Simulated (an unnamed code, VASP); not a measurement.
# Cross-check of Al26CoN27 (Co_Al) between VASP and the unnamed code, part 2 of 2

One calculation is typed for both programs; each brings its own data sets. How far apart do they land? Of the first pair: The structure shown is the start of the unnamed-code relaxation below; VASP solves that cell, so the two are compared at the walk's first step.

VASP 6.6.1 and the unnamed code.

So far: The starting structure; the unnamed code: relaxation, r2SCAN.

## Step 3: VASP: single point, r2SCAN, start cell, pair 1

Level of this step: r2SCAN, spin-polarised from a ferromagnetic start; plane waves and PAW (Al, N, Co) (VASP).

The same cell, functional and mesh now go to VASP, with its own data sets.

Lines of VASP's logs that name or quote its potential files are left out.

The input, INCAR:

```
SYSTEM = Al26CoN27
PREC = Accurate
ENCUT = 580
EDIFF = 1E-06
NELM = 200
ISMEAR = 0
SIGMA = 0.01
LREAL = Auto
ALGO = Normal
METAGGA = R2SCAN
LASPH = .TRUE.
NELECT = 224
NBANDS = 152
ISPIN = 2
MAGMOM = -0 -0 -0 -0 -0 -0 -0 -0 -0 -0 -0 0 -0 -0 -0 0 -0 -0 -0 -0 -0 -0 -0 -0 -0 0 -0 0 0 0 -0 -0 0 -0 0.02 0.01 0 0 0 -0 0.02 0 0.02 0.03 -0 -0 0.01 -0 0 0 0.01 0 0 1.62
LMAXMIX = 4
LORBIT = 11
LWAVE = .FALSE.
LCHARG = .FALSE.
ISIF = 2
ISYM = 0
NUPDOWN = 2
GGA_COMPAT = .FALSE.
LMIXTAU = .TRUE.
NCORE = 2
```

The input, POSCAR:

```
Al26CoN27
1.0
    0.0000000000      6.5541898631      6.5541898631
    6.5541898631      0.0000000000      6.5541898631
    6.5541898631      6.5541898631      0.0000000000
Al N Co
26 27 1
Direct
    0.9956347771      0.0030858886      0.0044344916
    0.0039250465      0.9953361894      0.3304804324
    0.9955557436      0.0060488788      0.6653306650
    0.0014531926      0.3320534720      0.9946964460
    0.0038283908      0.3352414327      0.3270411820
    0.9999126513      0.3331465132      0.6721943661
    0.0021368774      0.6628246344      0.9965273359
    0.9980769553      0.6614941115      0.3357475212
    0.9936468121      0.6704114607      0.6684234194
    0.3365563931      0.9992651266      0.9940562448
    0.3380169092      0.9945860586      0.3318704593
    0.3296041990      0.0061062467      0.6669235392
    0.3284711070      0.3367743453      0.9974163092
    0.3322505978      0.3282003642      0.3388245605
    0.3343912132      0.3387133340      0.6615228717
    0.3273079579      0.6688357511      0.0041363617
    0.3395579082      0.6646783342      0.3294089804
    0.6706613009      0.9951888028      0.9973457437
    0.6668760123      0.9988602710      0.3391099505
    0.6711599895      0.9996193275      0.6684447798
    0.6726960299      0.3287921993      0.9994955135
    0.6657962450      0.3294785542      0.3396593700
    0.6677285967      0.3295792531      0.6635769013
    0.6678243370      0.6682303369      0.0036746723
    0.6728251839      0.6662088055      0.3291026115
    0.6725566534      0.6659521758      0.6618877528
    0.0862972407      0.0879120856      0.0795816891
    0.0781426859      0.0837897607      0.4221833755
    0.0837282733      0.0889490558      0.7490489447
    0.0799786108      0.4158661951      0.0810710417
    0.0782909880      0.4153657518      0.4174972128
    0.0772441004      0.4184389768      0.7500776759
    0.0878698225      0.7524294540      0.0779200039
    0.0828207622      0.7552047016      0.4111711831
    0.0835379370      0.7464993542      0.7561463131
    0.4162028499      0.0851076200      0.0774831841
    0.4139075243      0.0846054984      0.4125183366
    0.4164287360      0.0773312966      0.7542706426
    0.4126562636      0.4130541770      0.0870735380
    0.4194777779      0.4122015163      0.4136865206
    0.4169580157      0.4124544843      0.7560029696
    0.4221789508      0.7456375391      0.0847734063
    0.4196691822      0.7490301017      0.4108453609
    0.4121597110      0.7486891748      0.7560107509
    0.7516881724      0.0783558320      0.0885248997
    0.7452850165      0.0838490357      0.4151000439
    0.7556961430      0.0838799320      0.7451514378
    0.7542154871      0.4124249612      0.0799973011
    0.7491234771      0.4204529557      0.4196197482
    0.7500547898      0.4220702418      0.7446158262
    0.7503581835      0.7525479278      0.0867461901
    0.7476837111      0.7522888569      0.4215585843
    0.7473714681      0.7559523913      0.7460651281
    0.3374903758      0.6700298728      0.6620914393
```

The input, KPOINTS:

```
Points of the shifted mesh
1
Reciprocal
 0.2500000000  0.2500000000  0.2500000000 1
```

Potentials, in the order of the species: Al, N and Co (PBE family, release 64).

Started as:

```bash
$ mpirun -np 8 vasp_std
```

Numbers of over 12 decimals in the logs are rounded to 6 here.

Output:

```text
[banner, memory and clock lines left out]
running    8 mpi-ranks, on    1 nodes
[...]
|                                                                             |
|               ----> ADVICE to this user running VASP <----                  |
|                                                                             |
|     You enforced a specific xc type in the INCAR file but a different       |
|     [... a line on the potential file left out ...]
|     I HOPE YOU KNOW WHAT YOU ARE DOING!                                     |
|                                                                             |

 LDA part: xc-table for (None), standard interpolation
 POSCAR, INCAR and KPOINTS ok, starting setup
[...]
entering main loop
       N       E                     dE             d eps       ncg     rms          rms(c)
DAV:   1     0.111578042134E+04    0.11158E+04   -0.11255E+05   608   0.152E+03
DAV:   2    -0.473535214157E+03   -0.15893E+04   -0.15148E+04   736   0.320E+02
DAV:   3    -0.619277249018E+03   -0.14574E+03   -0.14130E+03   720   0.109E+02
DAV:   4    -0.623929724904E+03   -0.46525E+01   -0.45800E+01   720   0.218E+01
DAV:   5    -0.624125409828E+03   -0.19568E+00   -0.19533E+00   776   0.386E+00BRMIX: very serious problems
 the old and the new charge density differ
 old charge density:   222.00000 new  224.00000
    0.576E+01
DAV:   6    -0.571415712718E+03    0.52710E+02   -0.38101E+02   832   0.886E+01    0.122E+02
DAV:   7    -0.529723123314E+03    0.41693E+02   -0.13348E+02   808   0.527E+01    0.422E+01
DAV:   8    -0.501791377805E+03    0.27932E+02   -0.62638E+01   832   0.791E+01    0.320E+01
DAV:   9    -0.498863561764E+03    0.29278E+01   -0.20192E+01   880   0.229E+01    0.139E+01
[...]
DAV:  24    -0.497637561603E+03   -0.13618E-04   -0.35520E-05   824   0.324E-02    0.903E-03
DAV:  25    -0.497637563767E+03   -0.21637E-05   -0.79874E-06   680   0.118E-02    0.602E-03
DAV:  26    -0.497637564372E+03   -0.60539E-06   -0.16101E-06   480   0.572E-03
   1 F= -.49763756E+03 E0= -.49763756E+03  d E =-.801523E-37  mag=     2.0000
```

Hardware: 8 MPI ranks of Intel Xeon 6975P-C (Granite Rapids), shared host.

Parts of OUTCAR (step 3):

```text
  FREE ENERGIE OF THE ION-ELECTRON SYSTEM (eV)
  ---------------------------------------------------
  free  energy   TOTEN  =      -497.6375643722 eV

  energy  without entropy=     -497.6375643722  energy(sigma->0) =     -497.63756437

 magnetization (x)
# of ion       s       p       d       tot
------------------------------------------
    1       -0.000  -0.001   0.000  -0.001
    2       -0.000  -0.001   0.000  -0.001
    3       -0.001  -0.002   0.000  -0.003
    4       -0.000  -0.001   0.000  -0.001
    5       -0.000  -0.002   0.000  -0.002
    6       -0.000  -0.002   0.000  -0.002
    7       -0.001  -0.002   0.000  -0.002
    8       -0.000  -0.002   0.000  -0.002
    9       -0.000  -0.002   0.000  -0.003
   10       -0.000  -0.001   0.000  -0.002
   11       -0.001  -0.002   0.000  -0.002
   12        0.001  -0.000   0.000   0.001
   13       -0.000  -0.001   0.000  -0.002
[...]
--------------------------------------------------
tot          0.004   0.221   1.869   2.094
```

The run ends at a pressure of 7.76 GPa, with forces up to 3.6 eV/Å.

## Step 4: Differences

Known differences besides the potentials themselves: VASP starts from the moments at which the unnamed code ended; VASP keeps PBE cores, the unnamed code makes them for the functional; fixed occupations in the unnamed code, narrow Gaussian smearing in VASP; the cutoff is 500 eV in the unnamed code and 580 eV in VASP (PREC = Accurate, projectors in real space). Total energies have different zeros and are not compared.

Forces on 7 of the 54 atoms, those with the largest forces and the largest differences (eV/Å; atoms numbered as in POSCAR):

| atom | unnamed code x, y, z | VASP x, y, z |
| --- | --- | --- |
| Al3 | -1.497, 2.386, -0.180 | -1.500, 2.405, -0.179 |
| Al12 | -1.759, 0.881, -1.320 | -1.771, 0.881, -1.325 |
| Al26 | 1.913, -0.957, -1.917 | 1.928, -0.967, -1.922 |
| N35 | 1.405, -3.018, -1.273 | 1.415, -3.048, -1.278 |
| N41 | -2.524, 0.622, -1.082 | -2.545, 0.631, -1.089 |
| N43 | -1.914, -1.280, 1.823 | -1.936, -1.294, 1.843 |
| N44 | 1.464, 1.456, 2.557 | 1.494, 1.486, 2.591 |

The forces differ by 9.2 meV/Å r.m.s., which is 1.0 % of the r.m.s. force of 0.958 eV/Å (both taken over all components). Moments aren't recorded for both runs of this pair, so they may hold unlike magnetic states. The cell carries a charge of -2 e against a uniform background, so its pressure also hangs on how the neutralising background is counted, and in a defect's cell a gap may be the spacing between its levels.

## Step 5: unnamed code: relaxation, r2SCAN

This run makes the geometry at which the two programs are then compared.

The structure compared here is the end of the unnamed-code relaxation.

This is the run of step 2 again, met here at its other cell.

## Step 6: VASP: single point, r2SCAN, relaxed atoms in a fixed cell, pair 2

The same cell, functional and mesh now go to VASP, with its own data sets.

INCAR is that of step 3.

The input, POSCAR:

```
Al26CoN27
1.0
    0.0000000000      6.5541898600      6.5541898600
    6.5541898600      0.0000000000      6.5541898600
    6.5541898600      6.5541898600      0.0000000000
Al N Co
26 27 1
Direct
    0.0006265942      0.9989895206      0.9987193639
    0.0008113927      0.9987383702      0.3334759422
    0.0019951613      0.9952386393      0.6669030326
    0.0008192341      0.3337446046      0.9984639430
    0.9997474129      0.3327037140      0.3324475205
    0.9997009779      0.3326417805      0.6664883199
    0.0019596010      0.6672046801      0.9949807929
    0.9997075703      0.6667478988      0.3323914305
    0.0027229193      0.6668771369      0.6665918140
    0.3351718243      0.9992305040      0.9989816780
    0.3342655921      0.9951959449      0.3347774184
    0.3340827706      0.9985006736      0.6666223233
    0.3342820126      0.3349186137      0.9949687567
    0.3337980737      0.3326498912      0.3323944992
    0.3339650523      0.3356473487      0.6665932908
    0.3340701758      0.6669677297      0.9982437287
    0.3339460159      0.6668598031      0.3355135838
    0.6662360418      0.9991652630      0.9988983404
    0.6660596624      0.9989944226      0.3332890264
    0.6663249663      0.9992430190      0.6677823251
    0.6660552779      0.3335546376      0.9987219683
    0.6658074006      0.3337365150      0.3334797576
    0.6622489304      0.3350090979      0.6669073537
    0.6663144668      0.6680819544      0.9989812234
    0.6622068909      0.6671916096      0.3348449648
    0.6655626955      0.6669781760      0.6666252460
    0.0834749313      0.0832053603      0.0829489453
    0.0830526626      0.0841134841      0.4157428722
    0.0830693326      0.0840163278      0.7495647971
    0.0830567351      0.4160001320      0.0838421290
    0.0834376939      0.4163832017      0.4161341570
    0.0828010879      0.4157336664      0.7494316930
    0.0830636810      0.7498413411      0.0837505011
    0.0827927457      0.7497092658      0.4154812533
    0.0639111009      0.7556030201      0.7552830102
    0.4163371280      0.0841604437      0.0838786491
    0.4169385696      0.0840432648      0.4157076494
    0.4162757634      0.0841833351      0.7488833061
    0.4169191238      0.4159801837      0.0837621001
    0.4167735988      0.4157290543      0.4154849086
    0.4226870913      0.3967924364      0.7553166003
    0.4162592965      0.7491703858      0.0839443785
    0.4227072711      0.7556637588      0.3965166167
    0.4251325220      0.7580326233      0.7576577471
    0.7503949132      0.0833226104      0.0830609082
    0.7502946775      0.0832277282      0.4160956144
    0.7512158554      0.0841514231      0.7489724031
    0.7502777830      0.4163861966      0.0829568537
    0.7511649489      0.4159914173      0.4157449466
    0.7510897653      0.4159810277      0.7495813329
    0.7512286471      0.7492573113      0.0838874092
    0.7511058336      0.7498791023      0.4157060325
    0.7512767893      0.7491810440      0.7488797912
    0.3397390239      0.6725804697      0.6718601526
```

KPOINTS is that of step 3.

Started as:

```bash
$ mpirun -np 8 vasp_std
```

Output:

```text
[banner, memory and clock lines left out]
running    8 mpi-ranks, on    1 nodes
[...]
[... a notice as in an earlier step ...]

 LDA part: xc-table for (None), standard interpolation
 POSCAR, INCAR and KPOINTS ok, starting setup
[...]
entering main loop
       N       E                     dE             d eps       ncg     rms          rms(c)
DAV:   1     0.112249588471E+04    0.11225E+04   -0.11245E+05   608   0.152E+03
DAV:   2    -0.474286457601E+03   -0.15968E+04   -0.15170E+04   736   0.321E+02
DAV:   3    -0.621839831785E+03   -0.14755E+03   -0.14351E+03   712   0.109E+02
DAV:   4    -0.626491462852E+03   -0.46516E+01   -0.45773E+01   720   0.219E+01
DAV:   5    -0.626707062498E+03   -0.21560E+00   -0.21448E+00   784   0.393E+00BRMIX: very serious problems
 the old and the new charge density differ
 old charge density:   222.00000 new  224.00000
    0.569E+01
DAV:   6    -0.576499732151E+03    0.50207E+02   -0.37835E+02   872   0.807E+01    0.123E+02
DAV:   7    -0.534332889842E+03    0.42167E+02   -0.13494E+02   760   0.395E+01    0.402E+01
DAV:   8    -0.503355716162E+03    0.30977E+02   -0.57124E+01   824   0.637E+01    0.241E+01
DAV:   9    -0.499996814774E+03    0.33589E+01   -0.17466E+01   864   0.169E+01    0.116E+01
[...]
DAV:  22    -0.500302667682E+03   -0.97784E-06   -0.13468E-05   816   0.142E-02    0.106E-02
DAV:  23    -0.500302668852E+03   -0.11702E-05   -0.13749E-06   456   0.431E-03    0.617E-03
DAV:  24    -0.500302669143E+03   -0.29139E-06   -0.54827E-07   408   0.312E-03
   1 F= -.50030267E+03 E0= -.50030267E+03  d E =-.113175E-14  mag=     2.0000
```

Hardware: 8 MPI ranks of Intel Xeon 6975P-C (Granite Rapids), shared host.

Parts of OUTCAR (step 6):

```text
  FREE ENERGIE OF THE ION-ELECTRON SYSTEM (eV)
  ---------------------------------------------------
  free  energy   TOTEN  =      -500.3026691434 eV

  energy  without entropy=     -500.3026691434  energy(sigma->0) =     -500.30266914

 magnetization (x)
# of ion       s       p       d       tot
------------------------------------------
    1        0.000  -0.000   0.000  -0.000
    2       -0.000  -0.000   0.000  -0.000
    3       -0.000  -0.001   0.000  -0.001
    4       -0.000  -0.000   0.000  -0.000
    5       -0.000  -0.000   0.000  -0.000
    6        0.000  -0.000   0.000  -0.000
    7       -0.000  -0.001   0.000  -0.001
    8        0.000  -0.000   0.000  -0.000
    9       -0.000  -0.001   0.000  -0.001
   10       -0.000  -0.000   0.000  -0.000
   11       -0.000  -0.001   0.000  -0.001
   12        0.000   0.001   0.000   0.001
   13       -0.000  -0.001   0.000  -0.001
[...]
--------------------------------------------------
tot          0.023   0.154   1.725   1.902
```

The run ends at a pressure of 7.15 GPa, with forces up to 0.041 eV/Å.

## Step 7: Differences

What differs besides the data sets and the points named for the pairs above, as far as they apply: site moments are counted in spheres of each program's own size. Total energies have different zeros and are not compared.

Compared:

| quantity | unnamed code | VASP | difference |
| --- | --- | --- | --- |
| total moment, fixed by the input (μB) | 2.00 | 2.00 | 0.00 |
| moment on Co54 (μB) | 1.62 | 1.80 | -0.18 |

The largest component of a force difference here is 25 meV/Å. The cell carries a charge of -2 e against a uniform background, so its pressure also hangs on how the neutralising background is counted, and in a defect's cell a gap may be the spacing between its levels.

## Step 8: Results

```yaml
r_m_s_force_difference_single_point_r2scan_start_cell_pair_1: 0.95 % of the r.m.s. force
difference_in_moment_on_co54_single_point_r2scan_relaxed_atoms_in_a_fixed_cell_pair_2: -0.18 μB
```

In words: The r.m.s. force difference is 0.95 % of the r.m.s. force (single point, r2SCAN, start cell, pair 1), within the 3 % picked in this series as the mark of a large difference. The data sets hold unlike numbers of valence electrons (232 in the unnamed code and 224 in VASP), so part of the differences may come from the potentials. How closely two codes agree says nothing of how well the functional describes the real material.

[Lines on the potential files, build, host, timing and source positions are cut from VASP's logs without a mark.]

[Logs are printed without paths, hosts, clocks, repeated set-up lines and the standing remarks that a program may print on its own settings, such as how far it seeks lower states.]

[Hosts, paths, dates, database ids (printed as entryN), source tags and the programs' standing remarks are cut or masked in the printed files.]

[VASP runs that did not converge can be left out without a line of their own.]
